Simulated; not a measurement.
GaB3Sb4 as one 8-atom ordering on the zincblende lattice, 8 atoms and 82 valence electrons in a cell of about 165 Å³, was run 6 times in a PAW code, each time on 4 threads of Intel(R) Xeon(R) Platinum 8259CL CPU @ 2.50GHz (Skylake/Cascade Lake), on a shared host. The times are single readings and vary with the host's load.

```json
{"run": "relaxation, PBE", "k mesh": "4×4×4", "irreducible k": "10", "cutoff (eV)": "420", "plane waves": "3239", "bands": "50", "SCF iterations": "38", "wall time": "9 s", "peak host memory (GiB)": "0.59"}
{"run": "relaxation, r2SCAN", "k mesh": "4×4×4", "irreducible k": "10", "cutoff (eV)": "500", "plane waves": "4139", "bands": "50", "SCF iterations": "37", "wall time": "21 s", "peak host memory (GiB)": "0.93"}
{"run": "bands, PBE", "k mesh": "6×6×6", "irreducible k": "20", "cutoff (eV)": "420", "plane waves": "3191", "bands": "47", "SCF iterations": "8", "wall time": "8.9 s", "peak host memory (GiB)": "0.7"}
{"run": "single point, r2SCAN", "k mesh": "6×6×6", "irreducible k": "20", "cutoff (eV)": "500", "plane waves": "4139", "bands": "47", "SCF iterations": "8", "wall time": "8.3 s", "peak host memory (GiB)": "0.81"}
{"run": "single point, HSE06", "k mesh": "4×4×4", "irreducible k": "10", "cutoff (eV)": "420", "plane waves": "3191", "bands": "47", "SCF iterations": "24", "wall time": "2.3 min", "peak host memory (GiB)": "3.1"}
{"run": "single point, PBE+SOC", "k mesh": "6×6×6", "irreducible k": "20", "cutoff (eV)": "420", "plane waves": "3191", "bands": "94", "SCF iterations": "9", "wall time": "31 s", "peak host memory (GiB)": "1.8"}
```

The slowest run (single point, HSE06) took about 16 times as long as the quickest (single point, r2SCAN).

Only the levels marked +SOC include spin-orbit coupling.
